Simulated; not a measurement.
Band table of Sb (triangular monolayer)

```yaml
crystal:
  lattice:
    - [3.12547, 0.00000, 0.00000]
    - [-1.56273, 2.70673, 0.00000]
    - [0.00000, 0.00000, 16.00000]
  atoms:
    - { symbol: Sb, position: [0.00000, 0.00000, 0.50000] }
```

The layer was relaxed from a prototype, whose stability wasn't tested.

All numbers are PBE results (non-relativistic) from the program, with a Γ-centred 12×12×1 k mesh, Fermi–Dirac smearing of 0.02 eV, no spin polarisation. Methods: LAPW: all electrons, basis error target 1 meV/atom.

This run: no relativity.

Path points, in fractions of the reciprocal vectors: Γ (0.000, 0.000, 0.000), M (0.500, 0.000, 0.000), K (0.333, 0.333, 0.000). Levels in eV from the Fermi level; bands 10 to 14, counted from the lowest band of the run. The gap is zero.

```
# k(1/Å) point b10 b11 b12 b13 b14
0.000 Γ -11.37 -3.28 3.04 4.34 4.80
0.290 - -11.04 -2.96 3.32 4.53 4.66
0.580 - -10.07 -2.02 0.63 4.31 4.48
0.870 - -8.45 -2.89 -0.62 3.42 5.80
1.161 M -6.75 -5.24 0.38 3.05 4.33
1.328 - -6.66 -5.12 0.46 1.93 4.42
1.496 - -6.39 -4.76 -0.01 0.69 4.72
1.663 - -5.99 -4.17 -1.91 1.00 5.20
1.831 K -5.68 -3.35 -3.35 1.18 5.89
2.166 - -7.51 -2.50 -1.09 0.15 6.08
2.501 - -9.63 -1.62 0.43 1.90 4.74
2.836 - -10.94 -2.85 3.40 4.24 4.77
3.171 Γ -11.37 -3.28 3.04 4.34 4.80
```

Timing: the run behind this took 2.8 s of wall time on 2 threads of AMD EPYC 9R45 (Zen 5), with a peak memory of 0.31 GiB. The command was `dft run input.yaml --threads 2 --pin off --max-ram 4096MiB --backend cpu --events-out ev --progress --plain --runs-dir out`. The host was shared with other jobs. The program was a development build.
